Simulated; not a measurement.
Theory: DFT PBE, scalar-relativistic, plane waves, PAW, and for the lanthanide a 4f-in-core norm-conserving potential. Settings: cutoff 660 eV, Γ-centred meshes spaced at most about 0.3 Å⁻¹, and about 0.25 Å⁻¹ or finer for metals (2π included), Gaussian smearing. No spin polarisation.

Each guess is relaxed in cell and atoms at zero pressure, on a coarse mesh first where it starts far from rest and then on a converged one. The steps can't lower the symmetry of the start, but it can rise. Energies are static (0 K, no zero-point motion).

Two unrelaxed guesses for PrAs3Au2:

A.

```
CELL_PARAMETERS angstrom
4.46916 0.00000 0.00000
-2.23458 3.87041 0.00000
0.00000 0.00000 9.59856
ATOMIC_POSITIONS crystal
Pr 0.00000 0.00000 0.50000
As 0.00000 0.00000 0.00000
As 0.00000 0.00000 0.81850
As 0.00000 0.00000 0.18150
Au 0.33333 0.66667 0.50000
Au 0.66667 0.33333 0.50000
```

B.

```
CELL_PARAMETERS angstrom
6.60564 0.00000 0.00000
-3.30282 5.72066 0.00000
0.00000 0.00000 3.64603
ATOMIC_POSITIONS crystal
Pr 0.00000 0.00000 0.00000
As 0.50000 0.00000 0.50000
As 0.50000 0.50000 0.50000
As 0.00000 0.50000 0.50000
Au 0.33333 0.66667 0.00000
Au 0.66667 0.33333 0.00000
```

Problem. Do they relax into the same structure? If not, which is lower?

Solution. No. B ends lower, by 0.51 eV/atom. A: P6/mmm at 27.7 Å³/atom → P6/mmm at 40.8 Å³/atom; B: P6/mmm at 23.0 Å³/atom → P6/mmm at 22.2 Å³/atom. Counting As atoms around Au and Pr (those within 1.25 times the shortest such distance or 1.15 times the sum of covalent radii, 1.27 where that leaves under three; the shortest distance is added where it exceeds 1.18 times the sum of covalent radii), the end of A has Pr 2, Au 6 from 4.2 Å and the end of B has Pr 12, Au 6. The end of A holds As–As units of three or more atoms (shortest 2.16 Å); in the end of B the shortest As–As distance is 2.94 Å. End of A. Conventional cell: a = 5.266 Å, c = 10.199 Å. Pr has 2 As at 2.94 Å and 6 Au at 3.04 Å; As on a site of symmetry 6/mmm has 2 As at 2.16 Å; Au is surrounded by 3 Pr at 3.04 Å and 3 Au at 3.04 Å; 1 more site not described. End of B. Conventional cell: a = 5.874 Å, c = 4.452 Å. Pr has 6 Au at 3.39 Å and 12 As at 3.69 Å; around As lie 4 Au at 2.80 Å, 4 As at 2.94 Å and 4 Pr at 3.69 Å; Au has 6 As at 2.80 Å, 3 Au at 3.39 Å and 3 Pr at 3.39 Å.

Ends held by symmetry can be saddle points. Neither end is the lowest form computed: that has space group P4mm (No. 99) and lies 30 meV/atom below the better end. Spin–orbit coupling, which can matter for Au, is left out. Some types were kept out of the candidates beforehand, so the set may lack a known form.

The lanthanide is trivalent by construction, without f bands, f moments or other valences.
